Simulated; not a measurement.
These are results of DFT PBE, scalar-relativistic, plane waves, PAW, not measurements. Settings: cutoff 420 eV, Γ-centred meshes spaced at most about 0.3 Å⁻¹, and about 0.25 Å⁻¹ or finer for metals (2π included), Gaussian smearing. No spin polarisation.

All energies are static (0 K, no zero-point motion).

Compare these two cells of Tl2Te2S, each relaxed at this level.

A.

```xyz
5
Lattice="4.7642 0.0000 0.0000 -2.3821 4.1259 0.0000 0.0000 0.0000 10.2325" Properties=species:S:1:pos:R:3 pbc="T T T"
Tl    0.0000    2.7506    1.4161
Tl    2.3821    1.3753    8.8163
Te    0.0000    2.7506    5.5828
Te    2.3821    1.3753    4.6497
S     0.0000    0.0000    0.0000
```

B.

```xyz
5
Lattice="4.7665 -2.9236 0.0000 4.7665 2.9236 0.0000 -2.7967 0.0000 7.3716" Properties=species:S:1:pos:R:3 pbc="T T T"
Tl    5.3731    0.0000    7.0205
Tl    5.1207    0.0000    2.8974
Te    2.5753    0.0000    5.4842
Te   -1.4320    0.0000    5.0121
S     8.4560    0.0000    2.6146
```

**Question.** Which is lower in energy, and by how much?

**Answer.** B is lower, by 41 meV/atom. A has space group P-3m1 (No. 164), 40.2 Å³/atom and no gap on its mesh; B has space group Cm (No. 8), 41.1 Å³/atom and no gap. Counting Te or Tl atoms around S (for each partner element, those within 1.25 times its shortest distance or 1.15 times the sum of covalent radii, where it is the nearest in units of that sum or under 1.3; a plus sign parts groups by distance over the sum of covalent radii; the shortest distance is added where it exceeds 1.18 times the sum of covalent radii), A has S 6 from 3.1 Å and B has S 1+4. A holds Te–Te nets (shortest 2.90 Å); in B the shortest Te–Te distance is 3.06 Å, near bonding range too. Both come from invented guesses. The lowest form computed isn't among them: it has space group P1 (No. 1), 40.0 Å³/atom and lies 20 meV/atom below the best shown.

No dispersion correction is applied, so the spacing and binding between layers, chains or molecules are poorly described (P-3m1), and this can change margins and order among such cells. Spin–orbit coupling, which can matter for Te and Tl, is left out. The zero gap of Cm may come from the functional, which often closes small gaps. Cells relaxed within their symmetry can be saddle points. Some candidate types were left out of the draw beforehand, so a known form may be missing.
